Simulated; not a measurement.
## K2RbAg: reading a single point

```xyz
8
Lattice="5.5167 4.3779 0.0000 5.5167 -4.3779 0.0000 0.0000 0.0000 -6.6138" Properties=species:S:1:pos:R:3 pbc="T T T"
Rb    5.5167   -2.3623   -4.9604
Rb    5.5167    2.3623   -1.6535
Ag    5.4726    0.0000    0.0000
Ag    5.5609    0.0000   -3.3069
K     9.1247   -1.3046   -4.8744
K     1.9088    1.3046   -1.5675
K     9.1247    1.3046   -1.7394
K     1.9088   -1.3046   -5.0463
```

The numbers come from plane-wave PAW DFT: r2SCAN, no spin polarisation, 500 eV, 5×5×5 Γ-centred k points, fermi-dirac occupations (width 0.118 eV). Nothing was relaxed.

(1) Is it stable against the elements?

(2) What do density and ELF say about some of the short contacts?

(3) Which element gives electrons and which takes them?

(4) What happens at the Fermi level?

(5) What does the stress say?

(6) Which atom feels the largest force, and which way?

Origin: a known structure type with other elements, at an estimated volume, so it need not be a known compound.

## Answers

(1) 0.45 eV an atom against the elements' usual phases (free molecules for gases, crystals otherwise, with no correction for O₂ or N₂), so at this geometry it isn't bound against them. Relaxing would lower it.

(2) Rb–Ag at 2.88 Å: least valence density 0.19 e/Å³ and ELF 0.09 there. Ag–Ag at 3.31 Å: least valence density 0.12 e/Å³ and ELF 0.20 there. K–Rb at 3.76 Å: least valence density 0.03 e/Å³ and ELF 0.02 there, so no covalent bond. These are pseudo-fields; inside the PAW spheres they differ from the all-electron ones.

(3) Bader charges in e: K +0.48, Rb +0.37, Ag -1.13. In the mean K gives up most and Ag takes most. There are 2 density maxima away from the nuclei.

(4) It is a metal, with about 4.3 states/eV a cell as the mean within 0.25 eV of the Fermi level, mostly K s (47 %), Ag s (17 %) and Rb s (16 %).

(5) The pressure is 3.6 GPa (compression positive), so with the atoms held at these fractions the cell would first expand; the forces are large, so a full relaxation may end otherwise. The principal stresses 2.1, 3.9, 4.8 GPa differ, so its shape would change too.

(6) The largest is on Rb1 (and as large on other atoms): 0.94 eV/Å, components (0.00, -0.94, 0.00). It makes 145° with the line to a nearest neighbour, Ag3 at 2.88 Å, pointing away from it.

The run behind this (8 atoms in its input) took 5.4 min (wall time) on one thread (processor not recorded). The program was a development build.
